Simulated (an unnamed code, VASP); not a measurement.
**Cross-check of SiHCF (H-SiC-F chair, 1 layer) between VASP and the unnamed code**

One calculation is typed for both programs; each brings its own data sets. How far apart do they land? Of the first pair: The structure shown is the start of the unnamed-code relaxation below; VASP solves that cell, so the two are compared at the walk's first step.

Calculated with the unnamed code; plane waves, with VASP 6.6.1 beside it; PBE.

### 1. The structure

The cell holds 4 atoms: 1 F, 1 C, 1 Si and 1 H. Cell: a = 3.086 Å, b = 3.085 Å, c = 18.373 Å, α = 90.0°, β = 90.0°, γ = 120.0°. Vacuum lies along c.

### 2. The unnamed code: relaxation, PBE

The unnamed code runs on its default PAW (the set named soft_2) files.

The two programs are compared at the cell with which this relaxation starts, whose forces are those of its first step.

File input.yaml:

```yaml
crystal:
  lattice:
    - [3.0855, 0.0, 0.0]
    - [-1.54275, 2.6721213834, 0.0]
    - [0.0, 0.0, 18.3733333333]
  atoms:
    - { symbol: F, position: [0.6666666667, 0.3333333333, 0.4082002903] }
    - { symbol: C, position: [0.6666666667, 0.3333333333, 0.4805878084] }
    - { symbol: Si, position: [0.3333333333, 0.6666666667, 0.5145137881] }
    - { symbol: H, position: [0.3333333333, 0.6666666667, 0.5917997097] }
kpoints:
  mp_grid: { grid: [12, 12, 1] }
hamiltonian:
  xc: pbe
scf:
  occupations: { method: fermi_dirac, width: 0.05 }
  convergence: { dr2_threshold: 1.0e-08 }
efield:
  axis: 3
  dipole_correction: true
  ramp_position: 0.97
  ramp_width: 0.04
relax:
  f_tol: 0.01
  cell: { fix: [c, alpha, beta] }
output:
  write_potential: true
  write_density: true
  volumetric_format: npy
```

Started as:

```bash
> dft run input.yaml --threads 2 --pin off --max-ram 4096MiB --backend cpu --events-out ev --progress --plain --runs-dir out
```

Numbers of over 12 decimals in the logs are rounded to 6 here.

What it wrote:

```text
Warning: relax.cell: scf.convergence.dr2_threshold = 1e-8 eV is looser than the 4e-10 eV advised for a relaxation that steers and ends on the stress (1e-10 eV for each atom of the cell: 4). What an SCF threshold leaves in a stress goes as its square root, and in the free energy as the threshold itself, and one threshold admits the most on a small cell: [figures from the program's tests cut] Set scf.convergence.dr2_threshold to 4e-10 eV or tighter. The threshold is an SCF's pass mark: one that does not reach it within its budget of iterations ends unconverged, or closes short of it on a stop that the run arms, and scf.convergence.dr2_threshold's page says what that costs each kind of run
Engine: dft, aarch64-unknown-linux-gnu
Pseudopotentials: kind: paw
Pseudopotential: F, paw, valence charge 7, recommended cutoff 420 eV (normal), F.paw
Pseudopotential: C, paw, valence charge 4, recommended cutoff 420 eV (normal), C.paw
Pseudopotential: Si, paw, valence charge 4, recommended cutoff 420 eV (normal), Si.paw
Pseudopotential: H, paw, valence charge 1, recommended cutoff 420 eV (normal), H.paw
Functional definition: PBE
  parameter kappa = 0.804
  parameter beta = 0.066725
  exchange = pbe_x(kappa = kappa, mu = beta*pi^2/3)
  correlation = pbe_c(beta = beta)
Crystal: 4 atoms, lattice volume = 151.485 Å³
Basis set: ecut = 420 eV, 2941 PW (Γ), exchange–correlation on 48×48×250 points (8 copies of the dense FFT grid, shifted against one another)
Bands: 12, of which v1, the nominal top of the filled ones, is band 8 counted from 1 (7 counted from 0)
Symmetry: 6 space group operations
Space group: P3m1 (ITA 156), of the structure as read, at distance tolerance 5.3e-5 Å
k-points: 19 of 144 (time reversal used)
Non-local potential: F, projectors of the file, l = 0: 2, l = 1: 2, l = 2: 1
Non-local potential: C, projectors of the file, l = 0: 2, l = 1: 2, l = 2: 1
Non-local potential: Si, projectors of the file, l = 0: 2, l = 1: 2, l = 2: 2
Non-local potential: H, projectors of the file, l = 0: 2, l = 1: 1
PAW form: soft (Blöchl's): semilocal exchange-correlation on the pseudo side does not see the compensation charge
PAW one-centre angular grid: F, 110 points (default); XC on 64 Gauss nodes
PAW one-centre angular grid: C, 110 points (default); XC on 64 Gauss nodes
PAW one-centre angular grid: Si, 110 points (default); XC on 64 Gauss nodes
PAW one-centre angular grid: H, 110 points (default); XC on 64 Gauss nodes
Initial density: superposition of atomic densities (neutral atoms: chi_scale 0, normalization atom), corrected by the library's trained network
Initial wavefunctions: pseudopotential atomic-orbital guess
Functional: x = pbe(κ = 0.804, μ = 0.219515), c = pbe(β = 0.066725)
SCF iter   1: F=—  HF=-1709.511238 eV  |F-HF|=—  |Δ(HF+E_count)|=         —  Δρ=5.92e-3  dr2=1.02e-1  ethr=1.77e-3  p=0.053 e·Å  D=6.37e-2 V/Å  ΔV_dip=-1.17 eV  dr2_dipole=1.27e-2  V_vac-E_F(+/−)=3.40/4.57 eV  ⟨swp⟩=8.2  Hψ=1837  notcnv=0
efield: sawtooth ramp at fractional position 0.9700 (set: `efield.ramp_position`, or a place that a band, a saddle search or an elastic batch's reference lends), width 0.0400; the density the first Hamiltonian is built on has a dipole p = 0.053 e·Å; the dipole correction subtracts the counter field D = 6.37e-2 V/Å, which shifts the + side's vacuum level by -1.17 eV against the − side's; the planar-averaged density in the ramp window peaks in size at 2.3e-5 e/Å³
preconditioner: auto → none  [insulator: Δε(μ)=2.569 eV  Ē_g=12.099 eV  σ=0.050 eV  W_gap=1.00  n_scr=10 (ndim 8)  ℏωp=11.3 eV  f_vac=0.680  D(μ)=0.00/eV (n_scr^D=0)  ε∞_Penn≈1.9]
SCF iter   2: F=—  HF=-1709.517269 eV  |F-HF|=—  |Δ(HF+E_count)|=   6.03e-3  Δρ=8.10e-3  dr2=1.46e-1  ethr=6.39e-4  p=0.126 e·Å  D=1.51e-1 V/Å  ΔV_dip=-2.77 eV  dr2_dipole=2.29e-2  V_vac-E_F(+/−)=2.82/5.59 eV  ⟨swp⟩=3.5  Hψ=674  notcnv=0
SCF iter   3: F=—  HF=-1709.484856 eV  |F-HF|=—  |Δ(HF+E_count)|=   3.24e-2  Δρ=1.88e-3  dr2=2.60e-3  ethr=6.39e-4  p=0.086 e·Å  D=1.03e-1 V/Å  ΔV_dip=-1.90 eV  dr2_dipole=2.27e-6  V_vac-E_F(+/−)=3.30/5.20 eV  ⟨swp⟩=2.8  Hψ=498  notcnv=0
SCF iter   4: F=—  HF=-1709.485118 eV  |F-HF|=—  |Δ(HF+E_count)|=   2.61e-4  Δρ=6.57e-4  dr2=4.72e-4  ethr=1.63e-5  p=0.089 e·Å  D=1.06e-1 V/Å  ΔV_dip=-1.95 eV  dr2_dipole=1.63e-5  V_vac-E_F(+/−)=3.34/5.29 eV  ⟨swp⟩=2.5  Hψ=507  notcnv=0
SCF iter   5: F=—  HF=-1709.485284 eV  |F-HF|=—  |Δ(HF+E_count)|=   1.66e-4  Δρ=1.15e-4  dr2=1.28e-5  ethr=2.95e-6  p=0.088 e·Å  D=1.05e-1 V/Å  ΔV_dip=-1.94 eV  dr2_dipole=4.07e-7  V_vac-E_F(+/−)=3.39/5.33 eV  ⟨swp⟩=2.8  Hψ=412  notcnv=0
[...]
iter 1 solved again at ethr=9.06e-7 eV; its pass at ethr=3.10e-3 eV (dr2=1.45e-4 eV) is discarded
SCF iter   1: F=—  HF=-1709.739692 eV  |F-HF|=—  |Δ(HF+E_count)|=         —  Δρ=3.46e-5  dr2=1.31e-7  ethr=9.06e-7  p=0.113 e·Å  D=1.29e-1 V/Å  ΔV_dip=-2.36 eV  dr2_dipole=1.32e-10  V_vac-E_F(+/−)=3.84/6.20 eV  ⟨swp⟩=3.5  Hψ=2508  notcnv=0
efield: sawtooth ramp at fractional position 0.9700 (set: `efield.ramp_position`, or a place that a band, a saddle search or an elastic batch's reference lends), width 0.0400; the density the first Hamiltonian is built on has a dipole p = 0.113 e·Å; the dipole correction subtracts the counter field D = 1.29e-1 V/Å, which shifts the + side's vacuum level by -2.36 eV against the − side's; the planar-averaged density in the ramp window peaks in size at 7.3e-6 e/Å³
eigensolver tolerance schedule: the retry pair's looser diagonalisation over-reported the residual by 1107.62 of it (diagonalisation noise at 0.48 of the residual, at the tolerance the schedule requests for it); recorded, not acted on — ethr = c·dr2/N_el stays at c = 1.0e-1
preconditioner: auto → none  [insulator: Δε(μ)=2.692 eV  Ē_g=11.240 eV  σ=0.050 eV  W_gap=1.00  n_scr=10 (ndim 8)  ℏωp=11.0 eV  f_vac=0.679  D(μ)=0.00/eV (n_scr^D=0)  ε∞_Penn≈2.0]
SCF iter   2: F=—  HF=-1709.739735 eV  |F-HF|=—  |Δ(HF+E_count)|=   4.28e-5  Δρ=1.65e-5  dr2=4.25e-8  ethr=8.18e-10  p=0.113 e·Å  D=1.29e-1 V/Å  ΔV_dip=-2.36 eV  dr2_dipole=5.39e-10  V_vac-E_F(+/−)=3.84/6.20 eV  ⟨swp⟩=3.3  Hψ=502  notcnv=0
SCF iter   3: F=—  HF=-1709.739789 eV  |F-HF|=—  |Δ(HF+E_count)|=   5.46e-5  Δρ=8.18e-6  dr2=3.23e-8  ethr=2.66e-10  p=0.113 e·Å  D=1.29e-1 V/Å  ΔV_dip=-2.36 eV  dr2_dipole=4.55e-9  V_vac-E_F(+/−)=3.84/6.20 eV  ⟨swp⟩=3.5  Hψ=483  notcnv=0
iter 4 met the thresholds in force, and the SCF goes on: an eigenvalue changes by 29.96 meV, over its tolerance of 3.16 meV (output.eigenvalues, Limitations)
SCF iter   4: F=-1709.739813 eV  HF=-1709.739808 eV  |F-HF|=5.10e-6  |Δ(HF+E_count)|=   1.89e-5  Δρ=2.65e-6  dr2=9.01e-9  ethr=6.25e-11  p=0.113 e·Å  D=1.29e-1 V/Å  ΔV_dip=-2.36 eV  dr2_dipole=2.18e-9  V_vac-E_F(+/−)=3.84/6.20 eV  ⟨swp⟩=11.3  Hψ=1994  notcnv=0
iter 5 met the thresholds in force, and the SCF goes on: an eigenvalue changes by 7.22 meV, over its tolerance of 3.16 meV (output.eigenvalues, Limitations)
SCF iter   5: F=-1709.739813 eV  HF=-1709.739812 eV  |F-HF|=1.13e-6  |Δ(HF+E_count)|=   3.98e-6  Δρ=8.50e-7  dr2=3.86e-10  ethr=5.63e-11  p=0.113 e·Å  D=1.29e-1 V/Å  ΔV_dip=-2.36 eV  dr2_dipole=6.38e-11  V_vac-E_F(+/−)=3.84/6.20 eV  ⟨swp⟩=9.7  Hψ=1742  notcnv=0
Mixer restart at iter 5: flushing history
SCF iter   6: F=-1709.739813 eV  HF=-1709.739813 eV  |F-HF|=3.52e-9  |Δ(HF+E_count)|=   1.13e-6  Δρ=1.18e-6  dr2=3.20e-9  ethr=2.41e-12  p=0.113 e·Å  D=1.29e-1 V/Å  ΔV_dip=-2.36 eV  dr2_dipole=5.23e-10  V_vac-E_F(+/−)=3.84/6.20 eV  ⟨swp⟩=8.3  Hψ=1718  notcnv=0
SCF 9 converged in 6 iterations: F = -1709.739813 eV  dr2 = 3.20e-9
relax step   9: F+E_penalty+E_count = -1709.73981307 eV  Δ(F+E_penalty+E_count) = -5.792e-4 eV  max|allowed force component| = 3.069e-3 eV/Å  Δτ_max = 0.0000 Å  P = +0.011 GPa  Ω = 158.747 Å³  fix = [c, alpha, beta]  reactions: c +0.005 GPa  stress off target by 1.48e-2 GPa on what of the cell is left free  SCF on the basis re-selected at this cell (its energy is not comparable with the rows above)  (6 SCF iters)
basis re-selected at this cell: Δ(F+E_penalty+E_count) = -5.792e-4 eV, ΔP = +0.003 GPa vs the last step (what re-selecting the basis moved, of the pressure what is left beyond the Pulay correction that the steps carried, after the strain that the cell walked since its last selection, with what the two solves' SCF thresholds leave and, on support functions, any second-order correction that the steps lacked; it is no m [...]
WARN: The output density's exchange-correlation potential varies sharply where the density is thin. Do not read a vacuum level from v_tot or v_xc, or from such a field of the output density. On a cell that repeats whose density bears no net charge and no dipole along the vacuum's axis use v_es (v_loc + v_h of the components); under efield.dipole_correction with no amplitude use v_es + v_field, which holds any externa [...]
SCF converged after 6 iterations
an eigenvalue changed by more than its tolerance at an iteration that met the thresholds in force, so the SCF went on 2 times, its first undamped step at iteration 5: the last check found none over its tolerance
Free energy (F): -1709.739813 eV
Harris-Foulkes:  -1709.739813 eV  (|F-HF|=3.52e-9)
Internal energy: -1709.739813 eV  (E = F + TS)
E sigma→0 (E₀):  -1709.739813 eV
Fermi energy:    -2.178204 eV
Dipole field:    D = 0.128674 V/Å  (p = 0.112884 e·Å, saw-weighted, corrected)
Work function:   Φ+ = 3.8360 eV   Φ− = 6.1998 eV
Levels:          The Fermi level and band energies are counted from a zero that moves with the ramp; work functions are not
--- Per-component energies (eV) ---
  E_band       = -180.366682
  E_kinetic    = 349.701797
  E_local      = -5911.467075  (includes V_loc(G=0)·N_el)
  E_nonlocal   = 127.149629
  E_hartree    = 2773.859738
  E_xc         = -191.459391
  E_vxc        = -219.389988  (∫ρ·V_xc dr)
  E_paw        = -812.507136  (= ΣΔE_a)
  E_vpaw       = -75.118366  (= ΣTr[D̂ρ^β])
  E_aug_tail   = 0.000798  (compensation charges beyond the density's cutoff)
  E_efield     = 0.007263  (sawtooth field / dipole correction)
  E_vefield    = 1.039077  (∫n·V_field dr)
  E_ewald      = 1954.974565
  E_smearing   = -0.000000  (= −TS)
  E_closure    = 0.000000  (closes the sum)
  Σ components = -1709.739813   (vs F -1709.739813, Δ=0.00e0)
--- Forces (eV/Å), atoms counted from 1 ---
  atom   1  F      0.00000000    -0.00000000     0.00061375
  atom   2  C      0.00000000    -0.00000000    -0.00068524
  atom   3  Si     0.00000000    -0.00000000    -0.00299684
  atom   4  H      0.00000000    -0.00000000     0.00306948
  max |Σ_I F_I| component: 1.15e-6 eV/Å
--- Stress (GPa, compression-positive) ---
        0.014825       0.000000       0.000000
        0.000000       0.014825      -0.000000
        0.000000      -0.000000       0.004675
  P = ⅓ Tr σ = 0.0114 GPa (0.114 kbar)
--- Band table (eV; the first three rows and the last of 19) ---
  k-point 0: bands = [... 4 lower, -7.8306, -7.7097, -3.5477, -3.5477, -0.8555, 1.0151, 2.4468, 3.4872]
  k-point 1: bands = [... 4 lower, -7.8681, -7.6265, -3.9718, -3.6605, -0.5968, 1.1724, 2.5897, 3.1373]
  k-point 2: bands = [... 4 lower, -7.9689, -7.5635, -4.8121, -3.9308, -0.1380, 1.4409, 2.5619, 3.1050]
  k-point 18: bands = [... 4 lower, -9.4430, -8.0613, -6.3855, -5.4287, 1.4460, 1.4674, 4.2579, 5.2832]
--- Relaxed structure (7 steps of the walk, 7 accepted, 2 SCFs on fresh bases) ---
  F+E_penalty+E_count = -1709.73981307 eV   max|allowed force component| = 3.069e-3 eV/Å   (the final SCF, on the basis selected at the relaxed cell)
  cell:  # Å, volume = 158.7469 Å³
    - [3.158591, 0, 0]
    - [-1.579295, 2.735420, 0]
    - [0, 0, 18.3733333333]
  atoms:
    - { symbol: F, position: [0.666667, 0.333333, 0.404115] }
    - { symbol: C, position: [0.666667, 0.333333, 0.481827] }
    - { symbol: Si, position: [0.333333, 0.666667, 0.513787] }
    - { symbol: H, position: [0.333333, 0.666667, 0.595373] }
```

Wall time 15 s (2 threads of Arm Neoverse V2, shared host); peak memory 0.38 GiB.

[end of part 1 of 2]

[Lines on the potential files, build, host, timing and source positions are cut from VASP's logs without a mark.]

[Logs are printed without paths, hosts, clocks, repeated set-up lines and the standing remarks that a program may print on its own settings, such as how far it seeks lower states.]

[Hosts, paths, dates, database ids (printed as entryN), source tags and the programs' standing remarks are cut or masked in the printed files.]

[VASP runs that did not converge can be left out without a line of their own.]
